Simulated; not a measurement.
**What DFT gives for LaGe**

```
Ge La
1.0
    -4.18834   -0.01367    0.00850
    -0.01605   -4.82786    0.00233
    -0.00372    2.41118    5.71408
Ge La
2 2
Direct
  0.73956 0.06832 0.19504
  0.23072 0.92157 0.88666
  0.78560 0.36564 0.71635
  0.24022 0.65587 0.32109
```

The numbers come from plane-wave PAW DFT: PBEsol, no spin polarisation, 420 eV, 4×4×3 Γ-centred k points, tetrahedron occupations. Nothing was relaxed.

**Question.** Which atom feels the largest force, and which way?

**Answer.** The largest is on La3: 1.45 eV/Å, components (0.61, 0.39, 1.26). It makes 145° with the line to a nearest neighbour, Ge1 at 2.99 Å, pointing away from it.

**Question.** Describe some of the short contacts.

**Answer.** Ge–Ge at 2.70 Å: least valence density 0.31 e/Å³ and ELF 0.59 there. Ge–La at 2.99 Å: least valence density 0.23 e/Å³ and ELF 0.22 there. Both are smooth PAW fields, read partly inside the augmentation spheres.

**Question.** How is the charge shared?

**Answer.** Bader charges in e: La +1.12, Ge -1.12. In the mean La gives up most and Ge takes most.

**Question.** What happens at the Fermi level?

**Answer.** It is a metal, with about 4.3 states/eV a cell as the mean within 0.25 eV of the Fermi level, mostly La d (68 %) and Ge p (17 %).

**Question.** What does the stress say?

**Answer.** The pressure is -5.4 GPa (compression positive), so with the atoms held at these fractions the cell would first shrink; the forces are large, so a full relaxation may end otherwise. The principal stresses -7.3, -5.1, -3.7 GPa differ, so its shape would change too.

Origin: a known structure type with other elements, at an estimated volume, so it need not be a known compound. Caveats: empty levels are not fully converged; the k mesh is coarse if the cell is a metal; forces and stress under tetrahedra may miss the slope of the energy; f levels without a U or exact exchange are poorly placed.

Run time: the run behind this (4 atoms in its input) took 34 s of wall time on one thread (processor not recorded). The program was a development build.
